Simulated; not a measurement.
**Phonon spectrum of MgZrO3**

All numbers below come from an electronic-structure code, DFT PBE, scalar-relativistic, plane waves, PAW. Settings: 420 eV plane-wave cutoff, Γ-centred 4×6×6 mesh, fixed occupations. No spin polarisation. Phonons by linear response, acoustic sum rule imposed.

Relaxed structure:
```yaml
crystal:
  lattice:
    - [8.27936, 0.00000, 0.00000]
    - [0.00000, 2.69750, 2.62323]
    - [0.00000, -2.69750, 2.62323]
  atoms:
    - { symbol: Mg, position: [0.75000, 0.96246, 0.00134] }
    - { symbol: Mg, position: [0.25000, 0.00134, 0.96246] }
    - { symbol: Zr, position: [0.00000, 0.49801, 0.49801] }
    - { symbol: Zr, position: [0.50000, 0.49801, 0.49801] }
    - { symbol: O, position: [0.75000, 0.78981, 0.49714] }
    - { symbol: O, position: [0.08635, 0.98346, 0.39216] }
    - { symbol: O, position: [0.91365, 0.39216, 0.98346] }
    - { symbol: O, position: [0.41365, 0.98346, 0.39216] }
    - { symbol: O, position: [0.58635, 0.39216, 0.98346] }
    - { symbol: O, position: [0.25000, 0.49714, 0.78981] }
```

The structure comes from a generated guess, relaxed at this level; another structure or a mixture of phases may lie lower. The q mesh is coarse, so values between its points are rough.

Force constants from linear response on a 1×2×2 q mesh.

Path: Γ–Y–F0 | DELTA0–Γ–Z–B0 | G0–T–Y | Γ–S–R–Z–T. Only the points of the 1×2×2 mesh were computed; the rest is interpolation, which is rough on so few points. At q = (0.000, -0.500, -0.500) a computed mode is imaginary, 130i cm⁻¹, so the cell is unstable at this level. Distance along the path (Å⁻¹), then the branches (cm⁻¹, negative for imaginary; the LO field is included):
```
0.000  0 0 0 44 113 132 183 191 200 239 242 244 255 282 294 320 355 355 359 371 453 499 519 540 546 565 575 628 632 782
0.291  -31 34 39 122 134 146 176 183 203 221 235 244 282 282 310 330 351 361 368 375 444 461 495 514 570 592 620 624 627 776
0.582  -32 11 73 94 156 160 170 188 232 232 254 280 293 303 339 346 362 370 380 391 424 430 482 500 560 588 614 618 682 760
0.874  -95 83 104 119 125 142 191 195 229 244 259 324 327 330 342 358 377 378 408 414 419 422 466 498 541 572 592 600 715 747
1.165  -130 77 108 134 138 149 198 215 230 237 257 310 342 346 348 361 386 388 397 409 444 445 468 492 530 562 580 586 727 742
1.173  -130 77 108 134 138 149 198 215 230 237 257 310 342 346 348 361 386 388 397 409 444 445 468 492 530 562 580 586 727 742
1.181  -130 77 109 134 138 149 197 215 230 237 257 310 342 346 348 361 386 389 397 410 444 445 468 492 530 562 580 586 727 742
1.189  -130 77 109 134 138 149 197 215 230 237 257 310 342 346 348 361 386 389 397 410 444 445 468 492 530 562 580 586 727 742
1.197  -130 77 109 135 138 149 197 215 230 237 257 310 342 346 347 361 386 389 397 410 443 444 468 492 530 562 580 586 727 742
1.343  -121 69 120 136 137 144 193 209 233 244 254 311 331 340 342 359 386 393 393 422 432 435 466 491 529 558 588 592 723 741
1.634  -95 -8 117 141 147 150 183 204 240 245 254 276 296 321 325 354 375 388 393 400 412 444 459 493 527 551 612 615 701 740
1.925  -68 -53 89 133 137 153 158 199 230 244 246 250 274 275 330 338 352 361 372 394 435 467 469 498 524 556 623 631 662 751
2.217  -36 -24 60 64 118 128 166 199 200 237 242 245 272 277 289 335 353 356 360 385 451 491 504 516 520 568 601 629 630 763
2.362  0 0 0 113 132 183 189 200 233 239 239 244 266 274 282 294 354 359 371 445 495 499 504 540 565 570 575 581 628 632
2.457  13 19 35 110 127 179 193 202 229 237 243 246 266 274 282 293 351 366 370 441 495 497 509 539 565 570 575 581 628 632
2.552  35 36 65 103 114 166 201 206 225 234 248 248 266 273 282 292 350 367 377 431 495 495 516 538 566 569 576 580 629 631
2.647  53 53 88 99 100 148 209 210 224 229 250 250 267 271 283 289 352 362 390 418 495 495 524 534 566 568 577 579 630 631
2.742  62 62 87 87 124 124 212 212 225 225 251 251 269 269 286 286 357 357 404 404 495 495 530 530 567 567 578 578 630 630
3.033  52 52 97 97 145 145 194 194 214 214 248 248 279 279 306 306 359 359 396 396 452 452 495 495 546 546 627 627 679 679
3.324  37 37 123 123 141 141 188 188 241 241 260 260 286 286 340 340 366 366 396 396 418 418 486 486 543 543 620 620 713 713
3.615  -47 -47 132 132 152 152 197 197 239 239 272 272 328 328 350 350 383 383 403 403 417 417 484 484 544 544 600 600 727 727
3.907  -79 -79 126 126 174 174 196 196 226 226 285 285 331 331 373 373 382 382 396 396 442 442 483 483 547 547 583 583 735 735
3.911  -79 -79 126 126 174 174 196 196 226 226 285 285 331 331 373 373 382 382 396 396 442 442 483 483 547 547 583 583 735 735
3.919  -79 -79 126 126 174 174 196 196 226 226 285 285 330 330 373 373 382 382 396 396 442 442 483 483 547 547 582 582 735 735
3.927  -79 -79 126 126 174 174 196 196 225 225 285 285 330 330 374 374 382 382 395 395 442 442 483 483 547 547 582 582 735 735
3.935  -79 -79 126 126 174 174 196 196 225 225 285 285 330 330 374 374 382 382 395 395 442 442 483 483 547 547 582 582 735 735
3.987  -94 -59 124 125 170 177 192 202 224 227 280 290 330 332 370 374 383 383 393 398 442 443 481 485 544 550 582 583 734 736
4.082  -113 53 114 117 165 167 199 206 225 229 271 298 332 338 361 370 386 389 390 402 443 444 476 488 538 556 581 584 731 739
4.176  -124 92 101 112 148 164 202 209 230 231 263 305 337 345 352 364 387 389 394 406 443 445 471 490 533 560 580 585 728 741
4.271  -130 80 109 130 136 154 198 214 230 236 258 309 341 347 348 361 386 389 397 409 444 445 469 491 530 562 580 586 727 742
4.319  0 0 0 44 113 132 183 190 200 238 239 242 261 279 294 326 355 355 359 376 453 498 519 525 540 569 575 628 631 774
4.528  -39 49 60 82 119 142 162 196 206 228 235 249 272 285 289 326 349 362 364 385 449 486 497 520 546 564 609 627 631 770
4.736  -52 87 95 134 135 149 152 186 216 223 229 249 272 279 304 338 341 375 376 410 441 458 490 511 547 556 621 630 653 758
4.945  -43 107 123 129 146 159 160 194 217 225 237 243 268 272 296 327 353 383 410 428 431 460 474 511 546 553 613 630 677 741
5.154  -32 112 117 139 148 160 168 208 222 223 233 247 261 272 287 322 355 385 422 434 440 463 467 510 546 552 610 630 684 732
5.249  18 110 122 139 148 158 169 206 213 226 233 253 263 272 287 321 356 386 418 434 440 464 466 511 546 552 610 630 685 731
5.344  64 109 129 139 149 155 168 196 203 222 239 261 268 272 285 319 359 386 411 434 441 462 468 512 547 552 609 630 688 728
5.439  94 111 135 140 148 152 166 180 200 219 244 266 272 273 283 316 361 389 402 432 444 458 471 513 547 553 609 630 691 725
5.533  104 120 136 140 143 153 164 173 198 218 246 268 272 275 282 315 362 393 395 432 445 456 472 514 547 553 609 630 692 723
5.742  89 107 123 129 147 155 171 176 200 217 246 253 268 273 304 320 362 392 399 412 436 451 481 512 546 554 613 630 688 728
5.951  68 87 104 113 133 153 187 188 205 208 231 256 258 276 324 327 353 361 405 410 429 440 499 510 546 557 622 630 672 724
6.160  68 71 85 99 131 137 201 203 205 215 245 247 262 275 300 309 351 363 398 399 452 467 510 518 548 561 627 628 634 676
6.369  62 62 87 87 124 124 212 212 225 225 251 251 269 269 286 286 357 357 404 404 495 495 530 530 567 567 578 578 630 630
6.660  70 70 96 96 140 140 183 183 206 206 250 250 282 282 309 309 361 361 389 389 440 440 509 509 574 574 626 626 681 681
6.951  -38 -38 105 105 165 165 187 187 211 211 269 269 307 307 346 346 364 364 385 385 417 417 494 494 573 573 615 615 722 722
7.242  -76 -76 126 126 170 170 186 186 238 238 272 272 333 333 362 362 375 375 400 400 419 419 488 488 556 556 596 596 732 732
7.533  -79 -79 126 126 174 174 196 196 225 225 285 285 330 330 374 374 382 382 395 395 442 442 483 483 547 547 582 582 735 735
```

Time and hardware: the PBE phonon run behind this needed 17 min on one thread of AMD EPYC 9R45 (Zen 5), with a peak memory of 2.1 GiB. Launch command: `dft run input.yaml --threads 1 --pin off --max-ram 2560MiB --backend cpu --events-out ev --progress --plain --runs-dir out`. The host was shared with other jobs. The program was a development build.
